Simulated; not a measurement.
These are results of DFT PBE, scalar-relativistic, plane waves, PAW, and for the lanthanide a 4f-in-core norm-conserving potential, not measurements. All cells share a 630 eV cutoff and Γ-centred k meshes spaced at most about 0.3 Å⁻¹ (about 0.25 or finer for metals, 2π included). No spin polarisation.

These are static total energies at zero pressure.

**Question.** Which of these relaxed structures of Dy3Br is the lowest in energy?
A.

```cif
data_structure
_symmetry_space_group_name_H-M 'Cmmm'
_symmetry_Int_Tables_number 65
_cell_length_a 3.8285
_cell_length_b 5.9697
_cell_length_c 10.3413
_cell_angle_alpha 90.000
_cell_angle_beta 90.000
_cell_angle_gamma 90.000
_cell_volume 236.35
loop_
_atom_site_label
_atom_site_type_symbol
_atom_site_symmetry_multiplicity
_atom_site_Wyckoff_symbol
_atom_site_fract_x
_atom_site_fract_y
_atom_site_fract_z
_atom_site_occupancy
Dy1 Dy 4 l 0.50000 0.00000 0.76690 1
Dy2 Dy 2 d 0.00000 0.00000 0.50000 1
Br1 Br 2 a 0.00000 0.00000 0.00000 1
```

B.

```cif
data_structure
_symmetry_space_group_name_H-M 'Fm-3m'
_symmetry_Int_Tables_number 225
_cell_length_a 7.8159
_cell_length_b 7.8159
_cell_length_c 7.8159
_cell_angle_alpha 90.000
_cell_angle_beta 90.000
_cell_angle_gamma 90.000
_cell_volume 477.46
loop_
_atom_site_label
_atom_site_type_symbol
_atom_site_symmetry_multiplicity
_atom_site_Wyckoff_symbol
_atom_site_fract_x
_atom_site_fract_y
_atom_site_fract_z
_atom_site_occupancy
Dy1 Dy 4 a 0.00000 0.00000 0.00000 1
Dy2 Dy 8 c 0.25000 0.75000 0.75000 1
Br1 Br 4 b 0.50000 0.00000 0.00000 1
```

**Answer.** A. The other, B, lies 0.52 eV/atom higher. Forms: A Cmmm; B BiF3 (D0_3) type, Fm-3m. Counting Dy atoms around Br (those within 1.25 times the shortest such distance or 1.15 times the sum of covalent radii, 1.27 where that leaves under three; a plus sign parts nearer from farther groups): A has Br 4+4; B has Br 8+6. Both come from invented guesses.

Cells relaxed within their symmetry can be saddle points. Some candidate types were left out of the draw beforehand, so a known form may be missing.

The lanthanide is trivalent by construction, without f bands, f moments or other valences.
